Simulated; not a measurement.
**Two states of MgCrF₆**

```
Cr F Mg
1.0
     5.06893    0.11391   -0.07235
    -2.43581    4.22641    0.07145
    -0.12803   -2.82052    4.19931
Cr F Mg
1 6 1
Cartesian
  -0.1206 -2.8176 4.1988
  -1.0799 1.6647 3.2396
  3.9837 -1.6098 3.1540
  1.9491 0.1171 3.1711
  3.5202 -0.1394 0.9541
  -1.4822 3.0698 1.0903
  0.5021 1.4069 1.0026
  2.4861 -1.3499 2.0670
```

Method: PBE, with U_eff = 4.17 eV on Cr d (all-electron-ortho-atomic projectors); PAW, plane waves to 420 eV, 4×5×4 (shifted by 0.5, 0.5, 0.5 steps) mesh, fermi-dirac occupations (width 0.1 eV), atoms fixed.

State A: no moments (no spin polarisation). State B: Cr1 up (collinear spin).

Problem. Which state is lower, and how do they differ?

Solution. State B is lower by 232.2 meV an atom at zero smearing; in free energy at this smearing B lies -231.4 meV an atom from A.

```json
{"state": "A", "free energy (meV/atom)": "231.4", "largest moment in a small sphere (μB)": "0.00", "net moment (μB/cell)": "0.00", "gap on mesh (eV)": "0.91", "pressure (GPa)": "12.0", "largest force (eV/Å)": "1.31"}
{"state": "B", "free energy (meV/atom)": "0.0", "largest moment in a small sphere (μB)": "1.59", "net moment (μB/cell)": "2.00", "gap on mesh (eV)": "1.44", "pressure (GPa)": "12.5", "largest force (eV/Å)": "1.34"}
```

Origin: a strained cell with displaced atoms, so it need not be a known compound. Caveats: an odd or shifted mesh can miss the band edges, so this level's true gap may be smaller; atoms or cell far from equilibrium.

Timing: of two timed runs behind this (inputs of 8 atoms), the shorter needed 88 s of wall time and the longer 2 min, on one thread (processor not recorded). The program was a development build.
